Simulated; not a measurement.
## CoSi4Ru3: stable or not

The structure comes from a generated guess, relaxed at this level; another structure or a mixture of phases may lie lower.

Method: DFT PBE, scalar-relativistic, plane waves, PAW. The final run on the 8-atom cell used 420 eV, a Γ-centred 12×12×4 mesh, 0.10 eV smearing and no spin polarisation.

```xyz
8
Lattice="2.9222 0.0000 0.0000 0.0000 2.9222 0.0000 0.0000 0.0000 11.4335" Properties=species:S:1:pos:R:3 pbc="T T T"
Co    0.0000    0.0000    0.0000
Si    1.4611    1.4611    1.3010
Si    1.4611    1.4611    4.2485
Si    1.4611    1.4611    7.1850
Si    1.4611    1.4611   10.1325
Ru    0.0000    0.0000    2.7697
Ru    0.0000    0.0000    5.7168
Ru    0.0000    0.0000    8.6639
```

Formation energies are uncorrected and refer to the elements' standard structures at the same level.

Q: These tests were run: energy against the elements; random kick, then relaxation without symmetry; phonons at Γ. What do they show?

A:

```
                                         test                       result
                  energy against the elements                −0.56 eV/atom
random kick, then relaxation without symmetry                      returns
                                 phonons at Γ  lowest optical mode 78 cm⁻¹
```

It fails none of these tests. Whether a mixture of other phases lies lower isn't tested here. Phonons away from Γ weren't computed.

Trial moments died out on the coarse mesh, so the last step has no spin; another magnetic start might hold. The kick test ran on a coarse mesh. The run for the phonons used a 12×12×4 k mesh and Fermi–Dirac smearing of 0.15 eV.

Wall times, where recorded: PBE single point (8 atoms), 23 s; PBE cell relaxation (2 runs, 8 atoms), 1.9 to 2.3 min each; PBE phonon run, 35 min. They ran on one thread of Arm Neoverse V2. Launch command: `dft run input.yaml --threads 1 --pin off --max-ram 2560MiB --backend cpu --events-out ev --progress --plain --runs-dir out`. This isn't a like-for-like benchmark. The hosts were shared with other jobs. The program was a development build.
